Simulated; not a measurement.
Method: DFT PBE, scalar-relativistic, plane waves, PAW. Settings: cutoff 420 eV, Γ-centred meshes spaced at most about 0.3 Å⁻¹, and about 0.25 Å⁻¹ or finer for metals (2π included), Gaussian smearing. No spin polarisation.

Each guess is relaxed in cell and atoms at zero pressure, on a coarse mesh first where it starts far from rest and then on a converged one. The steps can't lower the symmetry of the start, but it can rise. Energies are static (0 K, no zero-point motion).

Two unrelaxed guesses for TlRuS3:

A. (collinear spin from parallel moments)

```cif
data_structure
_symmetry_space_group_name_H-M 'R3m:H'
_symmetry_Int_Tables_number 160
_cell_length_a 6.5770
_cell_length_b 6.5770
_cell_length_c 8.0551
_cell_angle_alpha 90.000
_cell_angle_beta 90.000
_cell_angle_gamma 120.000
_cell_volume 301.76
loop_
_atom_site_label
_atom_site_type_symbol
_atom_site_symmetry_multiplicity
_atom_site_Wyckoff_symbol
_atom_site_fract_x
_atom_site_fract_y
_atom_site_fract_z
_atom_site_occupancy
Tl1 Tl 3 a 0.00000 0.00000 0.47009 1
Ru1 Ru 3 a 0.00000 0.00000 0.97009 1
S1 S 9 b 0.83333 0.16667 0.16667 1
```

B. (collinear spin from parallel moments)

```cif
data_structure
_symmetry_space_group_name_H-M 'P6_3/mmc'
_symmetry_Int_Tables_number 194
_cell_length_a 6.5840
_cell_length_b 6.5840
_cell_length_c 5.5306
_cell_angle_alpha 90.000
_cell_angle_beta 90.000
_cell_angle_gamma 120.000
_cell_volume 207.62
loop_
_atom_site_label
_atom_site_type_symbol
_atom_site_symmetry_multiplicity
_atom_site_Wyckoff_symbol
_atom_site_fract_x
_atom_site_fract_y
_atom_site_fract_z
_atom_site_occupancy
Tl1 Tl 2 d 0.33333 0.66667 0.75000 1
Ru1 Ru 2 a 0.00000 0.00000 0.00000 1
S1 S 6 h 0.83333 0.66666 0.75000 1
```

**Question.** Which guess leads to the lower structure, and by how much?

**Answer.** B ends lower, by 159 meV/atom. A: R3m at 20.1 Å³/atom → R3m at 21.2 Å³/atom; B: P6_3/mmc at 20.8 Å³/atom → P6_3/mmc (hexagonal perovskite (2H) type) at 22.3 Å³/atom. Counting S atoms around Ru and Tl (those within 1.25 times the shortest such distance or 1.15 times the sum of covalent radii, 1.27 where that leaves under three; a plus sign parts nearer from farther groups; the shortest distance is added where it exceeds 1.18 times the sum of covalent radii), the end of A has Tl 12 from 3.2 Å, Ru 3+3 and the end of B has Tl 12 from 3.4 Å, Ru 6. End of A. Conventional cell: a = 6.609 Å, c = 8.389 Å. Around Tl lie 9 S at 3.22–3.31 Å, 3 S at 3.55 Å, 1 Ru at 3.56 Å and 3 Ru at 3.89 Å; Ru has 3 S at 2.22 Å, 3 S at 2.71 Å, 1 Tl at 3.56 Å and 3 Tl at 3.89 Å; S is surrounded by 1 Ru at 2.22 Å, 1 Ru at 2.71 Å, 2 S at 2.96 Å, 3 Tl at 3.22–3.31 Å, 4 S at 3.40 Å and 1 Tl at 3.55 Å. End of B. Conventional cell: a = 6.723 Å, c = 5.689 Å. Tl has 12 S at 3.36–3.47 Å; Ru is surrounded by 6 S at 2.36 Å and 2 Ru at 2.84 Å; around S lie 2 Ru at 2.36 Å, 8 S at 3.27–3.46 Å and 4 Tl at 3.36–3.47 Å.

Ends held by symmetry can be saddle points. Spin–orbit coupling, which can matter for Tl, is left out. In R3m an odd number of electrons in the primitive cell allows no gap without spin; a larger cell or a magnetic state could open one.
